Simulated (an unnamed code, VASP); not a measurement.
One calculation of SnH5, two programs

```
Sn H
1.0
     2.55811    0.00000    0.00000
     0.00000    2.55811    0.00000
     0.00000    0.00000   10.83609
Sn H
1 5
Direct
  0.50000 0.50000 0.00000
  0.50000 0.50000 0.33448
  0.50000 0.50000 0.66552
  0.00000 0.00000 0.17599
  0.00000 0.00000 0.82401
  0.00000 0.00000 0.50000
```

Change from the starting cell: species swapped into the Hf5Pb type (P4/mmm, No. 123).

Alike in both runs: task relaxation of cell and atoms; functional PBE; k mesh 6 × 6 × 2; occupations gaussian, width 0.1 eV; no spin polarisation.

|  | VASP | unnamed code |
| --- | --- | --- |
| version | VASP 6.6.1 | unnamed code |
| potentials or method | VASP PAW PBE potentials, release 64 (Sn_d, H) | scalar-relativistic, plane waves, PAW |
| plane-wave cutoff (eV) | 600 | 420 |
| valence electrons in the cell | 19 | 19 |

VASP gave:

```
gap on the k mesh at the Fermi level, each at its own relaxed structure (eV) : none
relaxed volume (Å³/atom)                                                     : 9.04
relaxed cell length with the largest relative difference (Å)                 : 3.211
energy change over the relaxation (meV/atom)                                 : -1544
```

Problem. Estimate the unnamed code's values.

Solution. gap on the k mesh at the Fermi level, each at its own relaxed structure (eV): none; relaxed volume (Å³/atom): 9.06; relaxed cell length with the largest relative difference (Å): 3.217; energy change over the relaxation (meV/atom): -1550.

A gap of «none» marks a metal or a gap that the smearing closes.

Caveats: the k mesh is coarse (spacing up to 0.41 Å⁻¹), so the values aren't converged; the volume moved by over 15 % (VASP).

Cost of the runs:

- unnamed code: 34 s of wall time on 1 thread of an Arm Neoverse V2, started by `dft run input.yaml --threads 1 --pin off --max-ram 2560MiB --backend cpu --events-out ev --progress --plain --runs-dir out`.

Each run was timed once on a shared host, so it is rough. The unnamed code's time covers its whole relaxation, of 26 steps. The unnamed code was a development build. These times show the scale of the cost.
